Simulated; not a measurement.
Polymorphs of Tl2Zn

All numbers below come from DFT PBE, scalar-relativistic, plane waves, PAW. Settings: cutoff 420 eV, Γ-centred meshes spaced at most about 0.3 Å⁻¹, and about 0.25 Å⁻¹ or finer for metals (2π included), Gaussian smearing. No spin polarisation.

The zero of energy is the elements' standard structures at the same level; no fitted shifts are applied.

All energies are static (0 K, no zero-point motion). The comparison covers the computed candidates alone. For metals, differences of a few meV/atom aren't resolved. These runs have no spin–orbit coupling, which can matter for Tl.

Invented guesses were relaxed alike, and ends that match in structure were merged. ΔE counts from the first row. Coordination counts all near atoms (those within 1.25 times the shortest distance at each site; a plus sign parts nearer from farther groups; a slash parts the counts of unlike sites). The ends were matched against large subsets of the Crystallography Open Database and the Materials Project, so a missing match doesn't prove that a structure is unreported.

| # | reached from | type and space group | atoms | Å³/atom | coordination | ΔE (meV/atom) | gap on mesh (eV) | in databases |
| --- | --- | --- | --- | --- | --- | --- | --- | --- |
| 1 | a relaxed cell, shaken at random and relaxed again | P-1 (No. 2) | 12 | 26.7 | Tl 8/10/11/12, Zn 7/3+5 | 0 | 0.00 | no match |
| 2 | a relaxed cell, shaken at random and relaxed again | P-1 (No. 2) | 6 | 27.0 | Tl 3+4/13, Zn 2+5 | 14 | 0.00 | no match |
| 3 | Ce2Mg type (P-6m2) | P-6m2 (No. 187) | 6 | 27.1 | Tl 12/3+9/6+6, Zn 6+6 | 58 | 0.00 | no match |
| 4 | CaBr2 type (Pnnm), changed on relaxing | I4/mmm (No. 139) | 3 | 28.4 | Tl 4+6, Zn 8 | 64 | 0.00 | no match |
| 5 | random cell | P-6m2 (No. 187) | 3 | 27.5 | Tl 10, Zn 6+6 | 85 | 0.00 | no match |
| 6 | Gd2Tl type (P6_3/mmc) | Ni2In, P6_3/mmc (No. 194) | 6 | 27.2 | Tl 3+8/14, Zn 3+8 | 87 | 0.00 | no match |
| 7 | random cell | P4/nmm (No. 129) | 6 | 27.7 | Tl 1+4/8+4, Zn 9 | 93 | 0.00 | no match |
| 8 | random cell | P4/mmm (No. 123) | 3 | 28.7 | Tl 4+6, Zn 8+2 | 106 | 0.00 | no match |

The lowest: Space group P-1 (No. 2), triclinic, a = 5.654 Å, b = 7.063 Å, c = 8.621 Å, α = 107.6°, β = 101.7°, γ = 91.5°. Around Zn on its first site lie 3 Zn at 2.64–2.71 Å and 7 Tl at 3.00–3.37 Å; Zn on its second site is surrounded by 3 Zn at 2.61–2.71 Å and 6 Tl at 2.94–3.42 Å; Tl on its first site is surrounded by 5 Zn at 3.00–3.42 Å and 9 Tl at 3.53–3.86 Å; Tl on its second site is surrounded by 3 Zn at 2.94–3.22 Å, 9 Tl at 3.34–3.89 Å and 1 Zn at 3.72 Å; Tl on its third site is surrounded by 3 Zn at 3.11–3.30 Å and 9 Tl at 3.34–3.79 Å; 1 more site not described. Its energy over the elements is +0.07 eV/atom. It can't be a ground state, since the elements alone are lower. An observed structure of this formula, if there is one, may be missing.

```
Zn Tl
1.0
     5.65373    0.00000    0.00000
    -0.18495    7.06029    0.00000
    -1.74910   -2.64899    8.01548
Zn Tl
4 8
Direct
  0.91664 0.16226 0.47280
  0.77411 0.50263 0.42857
  0.08336 0.83774 0.52720
  0.22589 0.49737 0.57143
  0.36835 0.09523 0.33852
  0.29637 0.54173 0.23504
  0.77867 0.75979 0.16651
  0.79245 0.20589 0.08674
  0.63165 0.90477 0.66148
  0.70363 0.45827 0.76496
  0.20755 0.79410 0.91326
  0.22133 0.24021 0.83349
```

The second: Space group P-1 (No. 2), triclinic, a = 3.461 Å, b = 6.219 Å, c = 8.048 Å, α = 73.2°, β = 77.7°, γ = 89.6°. Zn is surrounded by 2 Zn at 2.61–2.62 Å, 6 Tl at 2.96–3.31 Å, 2 Zn at 3.46 Å and 1 Tl at 3.87 Å; around Tl on its first site lie 3 Zn at 2.96–3.06 Å, 10 Tl at 3.46–3.81 Å and 1 Zn at 3.87 Å; Tl on its second site has 3 Zn at 3.14–3.31 Å and 10 Tl at 3.46–3.81 Å. Counting all near atoms, the first has Tl 8/10/11/12, Zn 7/3+5 and the second has Tl 3+4/13, Zn 2+5. Cells relaxed within their symmetry can be saddle points. Some structure types and database cells were kept out of the candidates from the start, so a known form may be missing.
